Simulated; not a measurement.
Input and command of a calculation (plane waves; scalar-relativistic PAW potentials unless the input names others):

```yaml
crystal:
  lattice:
    - [5.0880932189, 0.0, 0.0]
    - [0.0, 5.0880932189, 0.0]
    - [0.0, 0.0, 5.0880932189]
  atoms:
    - { symbol: Mo, position: [0.155545533, 0.155545533, 0.155545533] }
    - { symbol: Mo, position: [0.344454467, 0.844454467, 0.655545533] }
    - { symbol: Mo, position: [0.655545533, 0.344454467, 0.844454467] }
    - { symbol: Mo, position: [0.844454467, 0.655545533, 0.344454467] }
    - { symbol: W, position: [0.845163781, 0.845163781, 0.845163781] }
    - { symbol: W, position: [0.654836219, 0.154836219, 0.345163781] }
    - { symbol: W, position: [0.345163781, 0.654836219, 0.154836219] }
    - { symbol: W, position: [0.154836219, 0.345163781, 0.654836219] }
basis:
  ecutwfc: 420
kpoints:
  mp_grid: { grid: [8, 7, 9] }
hamiltonian:
  xc: pbe
scf:
  occupations: { method: gaussian, width: 0.1 }
  max_iter: 75
output:
  forces: true
  eigenvalues: true
  stress: true
```

```bash
dft run input.yaml --threads 1 --pin off --max-ram 2560MiB --backend cpu --events-out ev --progress --plain --runs-dir out
```

Abridged log:
```
Warning: crystal.symmetry: narrowed to the stabiliser of the k-point mesh — unitary ops 12 → 4; excluded 8 operations that carry a point of the 8×7×9 mesh (shift [0, 0, 0]) off the mesh (the run samples exactly the mesh kpoints.mp_grid names, as under crystal.symmetry.detect: false, and its converged state has the mesh's symmetry, not the crystal's; ε∞, the Born charges and the force constants of a linear response (`dielectric:` by the response, `phonons.method: dfpt`) are averaged over those of the crystal's operations that the state keeps within a tolerance, where `mesh_tensors`, `unaveraged ...
Basis set: ecut = 420 eV, 2553 PW (Γ), exchange–correlation on 72×72×72 points (8 copies of the dense FFT grid, shifted against one another)
Bands: 68, of which v1, the nominal top of the filled ones, is band 56 counted from 1 (55 counted from 0)
Symmetry: 4 space group operations
k-points: 100 of 504 (time reversal used)
SCF iter   1: F=—  HF=-61360.440621 eV  |F-HF|=—  |Δ(HF+E_count)|=         —  Δρ=6.55e-3  dr2=5.11e-2  ethr=1.77e-3  ⟨swp⟩=4.0  Hψ=25593  notcnv=0
SCF iter   2: F=—  HF=-61360.433970 eV  |F-HF|=—  |Δ(HF+E_count)|=   6.65e-3  Δρ=3.63e-3  dr2=1.43e-2  ethr=4.57e-5  ⟨swp⟩=1.0  Hψ=7900  notcnv=0
SCF iter   3: F=—  HF=-61360.431748 eV  |F-HF|=—  |Δ(HF+E_count)|=   2.22e-3  Δρ=5.22e-4  dr2=2.81e-4  ethr=1.28e-5  ⟨swp⟩=2.0  Hψ=8612  notcnv=0
SCF iter   4: F=—  HF=-61360.431705 eV  |F-HF|=—  |Δ(HF+E_count)|=   4.28e-5  Δρ=7.72e-5  dr2=4.82e-6  ethr=2.51e-7  ⟨swp⟩=2.0  Hψ=8771  notcnv=0
SCF iter   5: F=—  HF=-61360.431737 eV  |F-HF|=—  |Δ(HF+E_count)|=   3.20e-5  Δρ=1.42e-5  dr2=2.20e-7  ethr=4.31e-9  ⟨swp⟩=2.0  Hψ=8977  notcnv=0
SCF iter   6: F=-61360.431737 eV  HF=-61360.431737 eV  |F-HF|=3.04e-9  |Δ(HF+E_count)|=   4.20e-9  Δρ=2.98e-6  dr2=1.11e-8  ethr=8.93e-11  ⟨swp⟩=8.1  Hψ=25182  notcnv=0
SCF 1 converged in 6 iterations: F = -61360.431737 eV  dr2 = 1.11e-8
SCF converged after 6 iterations
Free energy (F): -61360.431737 eV
Harris-Foulkes:  -61360.431737 eV  (|F-HF|=3.04e-9)
Internal energy: -61360.412208 eV  (E = F + TS)
E sigma→0 (E₀):  -61360.421973 eV
Entropy (-TS):   -0.019529 eV (-2.441 meV/atom)
Fermi energy:    20.485878 eV
--- Forces (eV/Å), atoms counted from 1 ---
  atom   1  Mo    -0.00441888    -0.00670291     0.00439670
  atom   2  Mo     0.00441888     0.00670291     0.00439670
  atom   3  Mo    -0.00441888     0.00670291    -0.00439670
  atom   4  Mo     0.00441888    -0.00670291    -0.00439670
  atom   5  W      0.00211323     0.00337959    -0.00683523
  atom   6  W     -0.00211323    -0.00337959    -0.00683523
  atom   7  W      0.00211323    -0.00337959     0.00683523
  atom   8  W     -0.00211323     0.00337959     0.00683523
--- Stress (GPa, compression-positive) ---
        0.098974       0.000000       0.000000
        0.000000       0.018593       0.000000
        0.000000       0.000000      -0.003143
  P = ⅓ Tr σ = 0.0381 GPa (0.381 kbar)
```

One setting here is unusual or wrong in general: a mesh that breaks the symmetry (kpoints.mp_grid.grid: [8, 8, 8] → [8, 7, 9]). For this cell it did little harm to the result: the run converged in 6 SCF iterations with an energy at zero smearing 0.06 meV/atom above the reference's, pressure 0.04 GPa, largest force 0.009 eV/Å, no gap on the mesh. The program drops the symmetry operations that the mesh breaks, which leaves more k-points to solve, 100 here. The stress tensor, though, breaks the crystal's symmetry by up to 0.06 GPa, which comes from the mesh. A reference run on usual settings, whose relaxation ended at this geometry, converged, and the end of its own relaxation has pressure 0.04 GPa, largest force 0.003 eV/Å, no gap on the mesh.

It took 30 s on 1 thread of INTEL(R) XEON(R) PLATINUM 8581C CPU @ 2.30GHz (Emerald Rapids), on a shared host, peak memory 0.84 GiB.